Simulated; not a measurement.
Method: DFT PBE, scalar-relativistic, plane waves, PAW. Settings: cutoff 420 eV, Γ-centred meshes spaced at most about 0.3 Å⁻¹ (2π included), Gaussian smearing. No spin polarisation.

All energies are static (0 K, no zero-point motion).

Two forms of AlB₂N₃ were relaxed alike.

1.

```
CELL_PARAMETERS angstrom
4.07521 -2.35278 0.00000
4.07521 2.35278 0.00000
0.00000 0.00000 6.76736
ATOMIC_POSITIONS crystal
Al 0.81563 0.18437 0.75000
Al 0.18437 0.81563 0.25000
B 0.15032 0.51444 0.75000
B 0.48556 0.84968 0.75000
B 0.51444 0.15032 0.25000
B 0.84968 0.48556 0.25000
N 0.18261 0.43529 0.25000
N 0.80124 0.19876 0.25000
N 0.56471 0.81739 0.25000
N 0.43529 0.18261 0.75000
N 0.19876 0.80124 0.75000
N 0.81739 0.56471 0.75000
```

2.

```
CELL_PARAMETERS angstrom
0.00000 4.07444 2.35016
3.63004 0.00000 2.35016
3.63004 4.07444 0.00000
ATOMIC_POSITIONS crystal
Al 0.33396 0.33396 0.66604
B 0.00033 0.66590 0.33410
B 0.66590 0.00033 0.99967
N 0.95145 0.95145 0.04855
N 0.71503 0.33343 0.66657
N 0.33343 0.71503 0.28497
```

Task: Which form is favoured at zero pressure, and by what margin per atom?

Result: Cell 1 is lower, by 4 meV/atom. Cell 1 has space group Cmcm (No. 63), 10.8 Å³/atom and a gap of 3.47 eV on its mesh; cell 2 has space group Fmm2 (No. 42), 11.6 Å³/atom and a gap of 3.22 eV. In cell 1, around Al lie 3 N at 1.79–1.80 Å; around B lie 3 N at 1.46–1.48 Å; N on a site of symmetry m is surrounded by 2 B at 1.46 Å and 1 Al at 1.79 Å; 1 more site not described. In cell 2, around Al lie 3 N at 1.79–1.80 Å; B is surrounded by 3 N at 1.46–1.47 Å; around N on a site of symmetry mm2 lie 2 B at 1.47 Å and 1 Al at 1.80 Å; 1 more site not described. Both come from invented guesses. Shaken at random and relaxed again, cell 1 falls into a cell with space group P-1 (No. 2), 50 meV/atom lower, so it is a saddle point or a shallow minimum. The lowest form computed isn't among them: it has space group Cm (No. 8), 9.1 Å³/atom and lies 79 meV/atom below the best shown.

Weakly bound directions are ill-defined at this level, which has no dispersion term (Cmcm, Fmm2), and this can change margins and order among such cells. Kohn–Sham gaps at this level usually fall short of measured ones. Cells without such a test can be saddle points. Some structure types and database cells were kept out of the candidates from the start, so a known form may be missing.
